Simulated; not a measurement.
A generator proposed this cell of CdHg3Te4.

```cif
data_structure
_symmetry_space_group_name_H-M 'P 1'
_symmetry_Int_Tables_number 1
_cell_length_a 4.4051
_cell_length_b 4.4051
_cell_length_c 14.3898
_cell_angle_alpha 90.000
_cell_angle_beta 90.000
_cell_angle_gamma 60.642
_cell_volume 243.38
loop_
_atom_site_label
_atom_site_type_symbol
_atom_site_fract_x
_atom_site_fract_y
_atom_site_fract_z
_atom_site_occupancy
Cd1 Cd 0.15153 0.15153 0.50009 1
Hg1 Hg 0.15153 0.15153 0.00009 1
Hg2 Hg 0.84847 0.84847 0.25009 1
Hg3 Hg 0.84847 0.84847 0.75009 1
Te1 Te 0.81781 0.81781 0.06241 1
Te2 Te 0.81781 0.81781 0.56241 1
Te3 Te 0.18219 0.18219 0.31241 1
Te4 Te 0.18219 0.18219 0.81241 1
```

Theory: DFT PBE, scalar-relativistic, plane waves, PAW. Plane waves to 420 eV, a k mesh through Γ of 4×4×2 on the computed 8-atom cell and Gaussian smearing (0.10 eV); no spin polarisation.

The zero of energy is the elements' standard structures at the same level; no fitted shifts are applied. The references include crystalline Hg.

Task: How far from equilibrium is it?

Result: The pressure is 10.4 GPa (the mean over three directions, positive in compression), the largest force is 0.20 eV/Å, and the energy is −0.05 eV/atom against the elements. The shortest distance is 2.69 Å.

Task: Is it a good guess?

Result: A fair one: relaxing gains about 0.19 eV/atom (the start's value is from the coarse mesh, so the gain is rough) in 9 ionic steps and ends at −0.24 eV/atom on the finer mesh. The symmetry goes from Cm (No. 8) to P3m1 (No. 156). The volume per atom grows by 20.6 %, from 30.4 to 36.7 Å³. The shortest distance goes from 2.69 Å (Cd–Te and Hg–Te) to 2.87 Å (Cd–Te). Conventional cell: a = 4.692 Å, c = 15.392 Å. Around Cd lie 4 Te at 2.87–2.88 Å; Hg on its first site is surrounded by 4 Te at 2.88–2.89 Å; Te on its first site is surrounded by 4 Hg at 2.88 Å; 5 more sites not described.

The last run used a 10×10×4 mesh (in the run's order of axes) for its 8-atom cell and Gaussian smearing of 0.10 eV. The end has Cm (No. 8) at a tolerance of 0.01 Å; the cell shown is made exact in the group found at 0.05 Å. Spin–orbit coupling, which can matter for Hg and Te, is left out. The reference form of Te is held partly by dispersion forces, which this level lacks. The relaxation can't lower the symmetry of the start, and the grade says only how near the guess is to its own end. A structure relaxed within its symmetry needn't be a true minimum.

Wall-clock times with 8 atoms in the input, where recorded: PBE single point, 41 s; PBE cell relaxation (2 runs), 4.3 to 32 min each. They ran on one thread of Intel Xeon at 2.5 GHz (Skylake/Cascade Lake). Launch command: `dft run input.yaml --threads 1 --pin off --max-ram 2560MiB --backend cpu --events-out ev --progress --plain --runs-dir out`. Each time covers all that its run computed. The hosts were shared, and the program was a development build.
